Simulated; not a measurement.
# Te on Al(111): change of the work function, part 2 of 5

Wanted: Δφ(θ) for Te/Al(111), starting from the fcc site.

Plane-wave DFT, RPBE, built-in PAW.

So far, work function, upper face (eV): step 2 (the clean slab) 3.97.

## Step 3: The covered slab, k-mesh 3×3×1, coverage 0.0625 ML

System of this step: Te/Al(111). The cell holds 65 atoms: 64 Al and 1 Te. Its edges and angles: a = 11.455 Å, b = 11.455 Å, c = 27.177 Å, α = 90.0°, β = 90.0°, γ = 60.0°. Vacuum lies along c.

The clean slab as it ended is repeated in the plane and the adsorbate is set on one face; the cell's size fixes the coverage, and the k-mesh shrinks with it to keep the sampling density about even. Adsorbate and upper layers relax, since the dipole depends on the height.

input.yaml reads:

```yaml
crystal:
  lattice:
    - [11.4551298553, 0.0, 0.0]
    - [5.7275649276, 9.9204334583, 0.0]
    - [0.0, 0.0, 27.1766260997]
  atoms:
    - { symbol: Al, position: [0.0, 0.0, 0.3311669361] }
    - { symbol: Al, position: [0.0833333333, 0.0833333333, 0.41720663] }
    - { symbol: Al, position: [0.1666666667, 0.1666666667, 0.50244534] }
    - { symbol: Al, position: [0.0, 0.0, 0.589384263] }
    - { symbol: Al, position: [0.0, 0.25, 0.3311669361] }
    - { symbol: Al, position: [0.0833333333, 0.3333333333, 0.41720663] }
    - { symbol: Al, position: [0.1666666667, 0.4166666667, 0.50244534] }
    - { symbol: Al, position: [0.0, 0.25, 0.589384263] }
    - { symbol: Al, position: [0.0, 0.5, 0.3311669361] }
    - { symbol: Al, position: [0.0833333333, 0.5833333333, 0.41720663] }
    - { symbol: Al, position: [0.1666666667, 0.6666666667, 0.50244534] }
    - { symbol: Al, position: [0.0, 0.5, 0.589384263] }
    - { symbol: Al, position: [0.0, 0.75, 0.3311669361] }
    - { symbol: Al, position: [0.0833333333, 0.8333333333, 0.41720663] }
    - { symbol: Al, position: [0.1666666667, 0.9166666667, 0.50244534] }
    - { symbol: Al, position: [0.0, 0.75, 0.589384263] }
    - { symbol: Al, position: [0.25, 0.0, 0.3311669361] }
    - { symbol: Al, position: [0.3333333333, 0.0833333333, 0.41720663] }
    - { symbol: Al, position: [0.4166666667, 0.1666666667, 0.50244534] }
    - { symbol: Al, position: [0.25, 0.0, 0.589384263] }
    - { symbol: Al, position: [0.25, 0.25, 0.3311669361] }
    - { symbol: Al, position: [0.3333333333, 0.3333333333, 0.41720663] }
    - { symbol: Al, position: [0.4166666667, 0.4166666667, 0.50244534] }
    - { symbol: Al, position: [0.25, 0.25, 0.589384263] }
    - { symbol: Al, position: [0.25, 0.5, 0.3311669361] }
    - { symbol: Al, position: [0.3333333333, 0.5833333333, 0.41720663] }
    - { symbol: Al, position: [0.4166666667, 0.6666666667, 0.50244534] }
    - { symbol: Al, position: [0.25, 0.5, 0.589384263] }
    - { symbol: Al, position: [0.25, 0.75, 0.3311669361] }
    - { symbol: Al, position: [0.3333333333, 0.8333333333, 0.41720663] }
    - { symbol: Al, position: [0.4166666667, 0.9166666667, 0.50244534] }
    - { symbol: Al, position: [0.25, 0.75, 0.589384263] }
    - { symbol: Al, position: [0.5, 0.0, 0.3311669361] }
    - { symbol: Al, position: [0.5833333333, 0.0833333333, 0.41720663] }
    - { symbol: Al, position: [0.6666666667, 0.1666666667, 0.50244534] }
    - { symbol: Al, position: [0.5, 0.0, 0.589384263] }
    - { symbol: Al, position: [0.5, 0.25, 0.3311669361] }
    - { symbol: Al, position: [0.5833333333, 0.3333333333, 0.41720663] }
    - { symbol: Al, position: [0.6666666667, 0.4166666667, 0.50244534] }
    - { symbol: Al, position: [0.5, 0.25, 0.589384263] }
    - { symbol: Al, position: [0.5, 0.5, 0.3311669361] }
    - { symbol: Al, position: [0.5833333333, 0.5833333333, 0.41720663] }
    - { symbol: Al, position: [0.6666666667, 0.6666666667, 0.50244534] }
    - { symbol: Al, position: [0.5, 0.5, 0.589384263] }
    - { symbol: Al, position: [0.5, 0.75, 0.3311669361] }
    - { symbol: Al, position: [0.5833333333, 0.8333333333, 0.41720663] }
    - { symbol: Al, position: [0.6666666667, 0.9166666667, 0.50244534] }
    - { symbol: Al, position: [0.5, 0.75, 0.589384263] }
    - { symbol: Al, position: [0.75, 0.0, 0.3311669361] }
    - { symbol: Al, position: [0.8333333333, 0.0833333333, 0.41720663] }
    - { symbol: Al, position: [0.9166666667, 0.1666666667, 0.50244534] }
    - { symbol: Al, position: [0.75, 0.0, 0.589384263] }
    - { symbol: Al, position: [0.75, 0.25, 0.3311669361] }
    - { symbol: Al, position: [0.8333333333, 0.3333333333, 0.41720663] }
    - { symbol: Al, position: [0.9166666667, 0.4166666667, 0.50244534] }
    - { symbol: Al, position: [0.75, 0.25, 0.589384263] }
    - { symbol: Al, position: [0.75, 0.5, 0.3311669361] }
    - { symbol: Al, position: [0.8333333333, 0.5833333333, 0.41720663] }
    - { symbol: Al, position: [0.9166666667, 0.6666666667, 0.50244534] }
    - { symbol: Al, position: [0.75, 0.5, 0.589384263] }
    - { symbol: Al, position: [0.75, 0.75, 0.3311669361] }
    - { symbol: Al, position: [0.8333333333, 0.8333333333, 0.41720663] }
    - { symbol: Al, position: [0.9166666667, 0.9166666667, 0.50244534] }
    - { symbol: Al, position: [0.75, 0.75, 0.589384263] }
    - { symbol: Te, position: [0.0833333333, 0.0833333333, 0.6688330639] }
kpoints:
  mp_grid: { grid: [3, 3, 1] }
hamiltonian:
  xc: rpbe
scf:
  occupations: { method: fermi_dirac, width: 0.1 }
  convergence: { dr2_threshold: 1.0e-08 }
efield:
  axis: 3
  dipole_correction: true
  ramp_position: 0.97
  ramp_width: 0.06
relax:
  f_tol: 0.02
  max_steps: 60
  constraints:
    - { sites: [0, 1, 4, 5, 8, 9, 12, 13, 16, 17, 20, 21, 24, 25, 28, 29, 32, 33, 36, 37, 40, 41, 44, 45, 48, 49, 52, 53, 56, 57, 60, 61] }
output:
  bader: true
  write_potential: true
  write_density: true
  volumetric_format: npy
```

The run is started by

```sh
$ dft run input.yaml --threads 4 --pin off --max-ram 6144MiB --backend cpu --events-out ev --progress --plain --runs-dir out
```

Numbers of over 12 decimals in the logs are rounded to 6 here.

The program printed:

```text
[...]
Crystal: 65 atoms, lattice volume = 3088.348 Å³
Basis set: ecut = 420 eV, 60253 PW (Γ), exchange–correlation on 160×160×384 points (8 copies of the dense FFT grid, shifted against one another)
Bands: 169, of which v1, the nominal top of the filled ones, is band 104 counted from 1 (103 counted from 0)
Symmetry: 6 space group operations
[...]
k-points: 3 of 9 (time reversal used)
[...]
SCF iter   1: F=—  HF=-41567.829905 eV  |F-HF|=—  |Δ(HF+E_count)|=         —  Δρ=1.74e-3  dr2=6.88e-1  ethr=1.77e-3  p=-0.061 e·Å  D=-3.58e-3 V/Å  ΔV_dip=0.10 eV  dr2_dipole=1.93e-2  V_vac-E_F(+/−)=3.95/3.85 eV  ⟨swp⟩=9.7  Hψ=3072  notcnv=0  defer=10
[...]
SCF iter   9: F=-41567.765113 eV  HF=-41567.765113 eV  |F-HF|=6.98e-9  |Δ(HF+E_count)|=   3.35e-8  Δρ=1.33e-7  dr2=1.75e-9  ethr=4.81e-12  p=-0.048 e·Å  D=-2.83e-3 V/Å  ΔV_dip=0.08 eV  dr2_dipole=8.08e-11  V_vac-E_F(+/−)=4.05/3.97 eV  ⟨swp⟩=10.7  Hψ=3172  notcnv=0
SCF 1 converged in 9 iterations: F = -41567.765113 eV  dr2 = 1.75e-9
[...]
relax step   1: F+E_penalty+E_count = -41567.76511297 eV  Δ(F+E_penalty+E_count) = +0.000e0 eV  max|allowed force component| = 5.630e-1 eV/Å  Δτ_max = 0.0000 Å  (9 SCF iters, accepted)
[...]
SCF iter   8: F=-41567.883279 eV  HF=-41567.883279 eV  |F-HF|=2.41e-8  |Δ(HF+E_count)|=   1.53e-7  Δρ=2.97e-7  dr2=7.18e-9  ethr=4.81e-12  p=-0.083 e·Å  D=-4.86e-3 V/Å  ΔV_dip=0.13 eV  dr2_dipole=1.74e-10  V_vac-E_F(+/−)=4.10/3.97 eV  ⟨swp⟩=11.7  Hψ=3386  notcnv=0
SCF 2 converged in 8 iterations: F = -41567.883279 eV  dr2 = 7.18e-9
relax step   2: F+E_penalty+E_count = -41567.88327939 eV  Δ(F+E_penalty+E_count) = -1.182e-1 eV  max|allowed force component| = 4.652e-1 eV/Å  Δτ_max = 0.1274 Å  (8 SCF iters, accepted)
SCF iter   1: F=—  HF=-41567.905321 eV  |F-HF|=—  |Δ(HF+E_count)|=         —  Δρ=3.87e-4  dr2=1.48e-2  ethr=5.49e-5  p=-0.083 e·Å  D=-4.86e-3 V/Å  ΔV_dip=0.13 eV  dr2_dipole=2.40e-3  V_vac-E_F(+/−)=4.10/3.97 eV  ⟨swp⟩=3.0  Hψ=1145  notcnv=0  defer=31
[...]
SCF iter   7: F=-41567.903169 eV  HF=-41567.903169 eV  |F-HF|=1.93e-8  |Δ(HF+E_count)|=   1.80e-7  Δρ=2.63e-7  dr2=3.82e-9  ethr=4.81e-12  p=-0.061 e·Å  D=-3.55e-3 V/Å  ΔV_dip=0.10 eV  dr2_dipole=4.48e-10  V_vac-E_F(+/−)=4.07/3.97 eV  ⟨swp⟩=11.3  Hψ=3480  notcnv=0
SCF 3 converged in 7 iterations: F = -41567.903169 eV  dr2 = 3.82e-9
relax step   3: F+E_penalty+E_count = -41567.90316858 eV  Δ(F+E_penalty+E_count) = -1.989e-2 eV  max|allowed force component| = 1.215e-1 eV/Å  Δτ_max = 0.0582 Å  (7 SCF iters, accepted)
SCF iter   1: F=—  HF=-41567.904755 eV  |F-HF|=—  |Δ(HF+E_count)|=         —  Δρ=1.38e-4  dr2=1.98e-3  ethr=8.99e-6  p=-0.061 e·Å  D=-3.55e-3 V/Å  ΔV_dip=0.10 eV  dr2_dipole=2.34e-4  V_vac-E_F(+/−)=4.07/3.97 eV  ⟨swp⟩=2.0  Hψ=1070  notcnv=0  defer=31
[...]
SCF iter   7: F=-41567.904564 eV  HF=-41567.904564 eV  |F-HF|=3.17e-9  |Δ(HF+E_count)|=   6.10e-8  Δρ=1.55e-7  dr2=1.40e-9  ethr=4.81e-12  p=-0.052 e·Å  D=-3.06e-3 V/Å  ΔV_dip=0.08 eV  dr2_dipole=2.28e-10  V_vac-E_F(+/−)=4.05/3.97 eV  ⟨swp⟩=11.0  Hψ=3017  notcnv=0
SCF 4 converged in 7 iterations: F = -41567.904564 eV  dr2 = 1.40e-9
relax step   4: F+E_penalty+E_count = -41567.90456395 eV  Δ(F+E_penalty+E_count) = -1.395e-3 eV  max|allowed force component| = 1.494e-2 eV/Å  Δτ_max = 0.0199 Å  (7 SCF iters, accepted)
NSCF: frozen V_eff on 3 k-points
[...]
SCF converged after 7 iterations
Free energy (F): -41567.904564 eV
[...]
Internal energy: -41566.946945 eV  (E = F + TS)
E sigma→0 (E₀):  -41567.425754 eV
Entropy (-TS):   -0.957619 eV (-14.733 meV/atom)
Fermi energy:    0.302061 eV
Dipole field:    D = -0.003058 V/Å  (p = -0.052196 e·Å, saw-weighted, corrected)
Work function:   Φ+ = 4.0549 eV   Φ− = 3.9718 eV
[...]
--- Forces (eV/Å), atoms counted from 1 ---
  atom   1  Al    -0.01129249    -0.00651972    -0.10424782
  atom   2  Al     0.00000000    -0.00000000     0.19556580
  atom   3  Al    -0.00188119    -0.00108611    -0.00044608
  atom   4  Al    -0.00552136    -0.00318776    -0.00636220
  atom   5  Al    -0.00000000     0.01303944    -0.10424782
  atom   6  Al    -0.00631421    -0.06897564     0.05588845
  atom   7  Al    -0.00116167     0.00161467    -0.00130061
  atom   8  Al    -0.00000000     0.00637552    -0.00636220
  atom   9  Al    -0.03739919    -0.05147630    -0.04369373
  atom  10  Al    -0.03953516     0.02282564     0.08917116
  atom  11  Al    -0.00197918     0.00019870    -0.00130061
  atom  12  Al    -0.00053053    -0.00012821     0.00031445
  atom  13  Al     0.02588019     0.05812680    -0.04369373
  atom  14  Al     0.05657755     0.03995609     0.05588845
  atom  15  Al    -0.00000000     0.00217222    -0.00044608
  atom  16  Al    -0.00015423     0.00052356     0.00031445
  atom  17  Al     0.01129249    -0.00651972    -0.10424782
  atom  18  Al    -0.06289176     0.02901955     0.05588845
  atom  19  Al     0.00081751    -0.00181337    -0.00130061
  atom  20  Al     0.00552136    -0.00318776    -0.00636220
  atom  21  Al    -0.00161708    -0.00093362    -0.09778452
  atom  22  Al    -0.05680504    -0.03279640     0.04719785
  atom  23  Al    -0.00000000     0.00000000    -0.00229949
  atom  24  Al     0.00163917     0.00094638     0.00082686
  atom  25  Al     0.01777479    -0.01026228    -0.05519214
  atom  26  Al    -0.00000000     0.06559281     0.04719785
  atom  27  Al     0.00197918     0.00019870    -0.00130061
  atom  28  Al    -0.00045746     0.00026411     0.00027353
  atom  29  Al    -0.00000000     0.00186724    -0.09778452
  atom  30  Al    -0.05657755     0.03995609     0.05588845
  atom  31  Al     0.00084770    -0.00048942     0.00022899
  atom  32  Al     0.00000000    -0.00189275     0.00082686
  atom  33  Al    -0.06327938    -0.00665049    -0.04369373
  atom  34  Al     0.00000000    -0.04565127     0.08917116
  atom  35  Al    -0.00081751    -0.00181337    -0.00130061
  atom  36  Al    -0.00037630    -0.00039535     0.00031445
  atom  37  Al    -0.00000000     0.02052456    -0.05519214
  atom  38  Al     0.05680504    -0.03279640     0.04719785
  atom  39  Al     0.00116167     0.00161467    -0.00130061
  atom  40  Al     0.00000000    -0.00052823     0.00027353
[...]
atom  54  Al     0.00631421    -0.06897564     0.05588845
  atom  55  Al    -0.00000000     0.00097884     0.00022899
  atom  56  Al    -0.00163917     0.00094638     0.00082686
  atom  57  Al     0.03739919    -0.05147630    -0.04369373
  atom  58  Al     0.00000000    -0.02634020     0.05684386
  atom  59  Al     0.00073043    -0.00042171     0.00054991
  atom  60  Al     0.00053053    -0.00012821     0.00031445
  atom  61  Al    -0.00000000     0.00000000    -0.07000319
  atom  62  Al     0.02281128     0.01317010     0.05684386
  atom  63  Al    -0.00084770    -0.00048942     0.00022899
  atom  64  Al     0.00000000    -0.00000000     0.00137558
  atom  65  Te     0.00000000    -0.00000000     0.01494116
  max |Σ_I F_I| component: 9.42e-6 eV/Å
--- Band table (eV) ---
  k-point 0: bands = [... 100 lower, 0.3011, 0.3011, 0.4489, 0.4489, 0.4582, 0.5804, 0.6241, 0.6241, ... 61 higher]
  k-point 1: bands = [... 100 lower, 0.0234, 0.0888, 0.0940, 0.1715, 0.4049, 0.4467, 0.4492, 0.5609, ... 61 higher]
  k-point 2: bands = [... 100 lower, 0.0262, 0.2624, 0.2681, 0.2760, 0.2781, 0.2834, 0.2951, 0.4338, ... 61 higher]
--- Relaxed structure (4 steps of the walk, 4 accepted, 0 SCFs on fresh bases) ---
  F+E_penalty+E_count = -41567.90456395 eV   max|allowed force component| = 1.494e-2 eV/Å
  atoms:
    - { symbol: Al, position: [-6.405132834282696e-18, -6.4051328342826954e-18, 0.331167] }
    - { symbol: Al, position: [0.083333, 0.083333, 0.417207] }
    - { symbol: Al, position: [0.165286, 0.165286, 0.505406] }
    - { symbol: Al, position: [-0.00588578, -0.00588578, 0.592722] }
    - { symbol: Al, position: [1.3877787807814457e-17, 0.250000, 0.331167] }
    - { symbol: Al, position: [0.083333, 0.333333, 0.417207] }
    - { symbol: Al, position: [0.166334, 0.416630, 0.501959] }
    - { symbol: Al, position: [-0.00588578, 0.261772, 0.592722] }
    - { symbol: Al, position: [8.326672684688674e-17, 0.500000, 0.331167] }
    - { symbol: Al, position: [0.083333, 0.583333, 0.417207] }
    - { symbol: Al, position: [0.166334, 0.667036, 0.501959] }
    - { symbol: Al, position: [0.00024339, 0.501730, 0.589073] }
    - { symbol: Al, position: [0.0, 0.75, 0.331167] }
    - { symbol: Al, position: [0.083333, 0.833333, 0.417207] }
    - { symbol: Al, position: [0.165286, 0.919428, 0.505406] }
    - { symbol: Al, position: [0.00024339, 0.748027, 0.589073] }
    - { symbol: Al, position: [0.25, -6.405132834282696e-18, 0.331167] }
    - { symbol: Al, position: [0.333333, 0.083333, 0.417207] }
    - { symbol: Al, position: [0.416630, 0.166334, 0.501959] }
    - { symbol: Al, position: [0.261772, -0.00588578, 0.592722] }
    - { symbol: Al, position: [0.250000, 0.250000, 0.331167] }
    - { symbol: Al, position: [0.333333, 0.333333, 0.417207] }
    - { symbol: Al, position: [0.416667, 0.416667, 0.502047] }
    - { symbol: Al, position: [0.251469, 0.251469, 0.587824] }
    - { symbol: Al, position: [0.25, 0.500000, 0.331167] }
    - { symbol: Al, position: [0.333333, 0.583333, 0.417207] }
    - { symbol: Al, position: [0.416630, 0.667036, 0.501959] }
    - { symbol: Al, position: [0.250345, 0.499827, 0.588695] }
    - { symbol: Al, position: [0.25, 0.75, 0.331167] }
    - { symbol: Al, position: [0.333333, 0.833333, 0.417207] }
    - { symbol: Al, position: [0.416356, 0.916822, 0.501581] }
    - { symbol: Al, position: [0.251469, 0.747062, 0.587824] }
    - { symbol: Al, position: [0.5, 3.0602301319956505e-17, 0.331167] }
    - { symbol: Al, position: [0.583333, 0.083333, 0.417207] }
    - { symbol: Al, position: [0.667036, 0.166334, 0.501959] }
    - { symbol: Al, position: [0.501730, 0.00024339, 0.589073] }
    - { symbol: Al, position: [0.5, 0.250000, 0.331167] }
    - { symbol: Al, position: [0.583333, 0.333333, 0.417207] }
    - { symbol: Al, position: [0.667036, 0.416630, 0.501959] }
    - { symbol: Al, position: [0.499827, 0.250345, 0.588695] }
[...]
- { symbol: Al, position: [0.750000, 0.250000, 0.331167] }
    - { symbol: Al, position: [0.833333, 0.333333, 0.417207] }
    - { symbol: Al, position: [0.916822, 0.416356, 0.501581] }
    - { symbol: Al, position: [0.747062, 0.251469, 0.587824] }
    - { symbol: Al, position: [0.75, 0.500000, 0.331167] }
    - { symbol: Al, position: [0.833333, 0.583333, 0.417207] }
    - { symbol: Al, position: [0.916038, 0.666981, 0.502380] }
    - { symbol: Al, position: [0.748027, 0.501730, 0.589073] }
    - { symbol: Al, position: [0.75, 0.75, 0.331167] }
    - { symbol: Al, position: [0.833333, 0.833333, 0.417207] }
    - { symbol: Al, position: [0.916822, 0.916822, 0.501581] }
    - { symbol: Al, position: [0.75, 0.75, 0.589178] }
    - { symbol: Te, position: [0.083333, 0.083333, 0.670518] }
--- Bader charges: 65 sites ---
  site symbol  charge [e]  shift [e]
     0     Al      0.0166     0.0000
     1     Al     -0.0048     0.0000
     2     Al      0.0284     0.0000
     3     Al      0.4097     0.0007
     4     Al      0.0166     0.0000
     5     Al     -0.0219     0.0000
     6     Al     -0.0344     0.0000
     7     Al      0.4097     0.0007
     8     Al      0.0232     0.0000
     9     Al     -0.0060     0.0000
    10     Al     -0.0344     0.0000
    11     Al      0.0313     0.0000
    12     Al      0.0232     0.0000
    13     Al     -0.0219     0.0000
    14     Al      0.0284     0.0000
    15     Al      0.0313     0.0000
    16     Al      0.0166     0.0000
    17     Al     -0.0219     0.0000
    18     Al     -0.0344     0.0000
    19     Al      0.4097     0.0007
    20     Al      0.0197     0.0000
    21     Al     -0.0294     0.0000
    22     Al     -0.0536     0.0000
    23     Al     -0.0023     0.0000
    24     Al      0.0319     0.0000
    25     Al     -0.0294     0.0000
    26     Al     -0.0344     0.0000
    27     Al      0.0233     0.0000
    28     Al      0.0197     0.0000
    29     Al     -0.0219     0.0000
    30     Al     -0.0329     0.0000
    31     Al     -0.0023     0.0000
    32     Al      0.0232     0.0000
    33     Al     -0.0060     0.0000
    34     Al     -0.0344     0.0000
    35     Al      0.0312     0.0000
    36     Al      0.0319     0.0000
    37     Al     -0.0294     0.0000
    38     Al     -0.0344     0.0000
    39     Al      0.0233     0.0000
[...]
53     Al     -0.0219     0.0000
    54     Al     -0.0329     0.0000
    55     Al     -0.0023     0.0000
    56     Al      0.0232     0.0000
    57     Al     -0.0186     0.0000
    58     Al     -0.0215     0.0000
    59     Al      0.0312     0.0000
    60     Al      0.0311     0.0000
    61     Al     -0.0186     0.0000
    62     Al     -0.0329     0.0000
    63     Al     -0.0122     0.0000
    64     Te     -1.2063     0.0020
  estimated error of the sums over rays = 5.4e-4 e
```

Run time: 4.8 min. Hardware: 4 threads of Arm Neoverse V2, shared host; peak memory 3.8 GiB.

Step by step:

```
step  energy less that of the first step (eV)  largest force component (eV/Å)
   1                                   0.0000                          0.5630
   2                                  -0.1182                          0.4652
   3                                  -0.1381                          0.1215
   4                                  -0.1395                          0.0149
```

Forces are held to the 6 operations that the run works with; a distortion that breaks them can't arise in this run.

The atoms that moved most (Å):

```csv
atom,dx,dy,dz,length
Al4,-0.101,-0.058,0.091,0.148
Al8,0.000,0.117,0.091,0.148
Al20,0.101,-0.058,0.091,0.148
Al51,0.024,-0.014,0.080,0.085
Al3,-0.024,-0.014,0.080,0.085
Al15,0.000,0.027,0.080,0.085
Al56,-0.025,0.015,-0.042,0.051
Al24,0.025,0.015,-0.042,0.051
```

Numbers from this step:

| Item | Value |
| --- | --- |
| energy at zero smearing | -41567.4258 eV |
| work function, upper face | 4.055 eV |
| work function, lower face | 3.972 eV |
| dipole along the normal | -0.05220 e·Å |
| step between the vacuum levels | 0.08311 eV |

Running mean over 2.338 Å of the planar mean; the ramp of the sawtooth is left out. Table of electron's electrostatic potential energy less the Fermi level by z:

| z (Å) | electron's electrostatic potential energy less the Fermi level (eV) |
| --- | --- |
| 3.5 | 3.97 |
| 4.0 | 3.97 |
| 4.5 | 3.97 |
| 5.0 | 3.96 |
| 5.5 | 3.94 |
| 6.0 | 3.87 |
| 6.5 | 3.64 |
| 7.0 | 2.86 |
| 7.5 | 0.950 |
| 8.0 | -1.41 |
| 8.5 | -3.51 |
| 9.0 | -4.43 |
| 9.5 | -4.59 |
| 10.0 | -4.61 |
| 10.5 | -4.64 |
| 11.0 | -4.64 |
| 11.5 | -4.65 |
| 12.0 | -4.69 |
| 12.5 | -4.71 |
| 13.0 | -4.69 |
| 13.5 | -4.64 |
| 14.0 | -4.60 |
| 14.5 | -4.56 |
| 15.0 | -4.54 |
| 15.5 | -4.55 |
| 16.0 | -4.49 |
| 16.5 | -3.72 |
| 17.0 | -1.77 |
| 17.5 | 0.500 |
| 18.0 | 2.34 |
| 18.5 | 3.18 |
| 19.0 | 3.56 |
| 19.5 | 3.73 |
| 20.0 | 3.88 |
| 20.5 | 4.01 |
| 21.0 | 4.04 |
| 21.5 | 4.05 |
| 22.0 | 4.05 |
| 22.5 | 4.05 |
| 23.0 | 4.05 |
| 23.5 | 4.05 |
| 24.0 | 4.05 |

The relaxation took 4 steps and lowered the energy by 0.14 eV; the largest force on the free atoms ends at 0.015 eV/Å.

The covered face has 4.05 eV, +0.09 eV against the clean one; the bare back face has moved by +0.00 eV, a measure of how thin the slab is.

[end of part 2 of 5]

[Logs are printed without paths, hosts, clocks, repeated set-up lines and the standing remarks that a program may print on its own settings, such as how far it seeks lower states.]

[Hosts, paths, dates, database ids (printed as entryN), source tags and the programs' standing remarks are cut or masked in the printed files.]

[Maps of the electrostatic potential energy from the program leave out the sawtooth potential of an applied field or a dipole correction, so their vacuum need not be flat; planar profiles and work functions include it.]
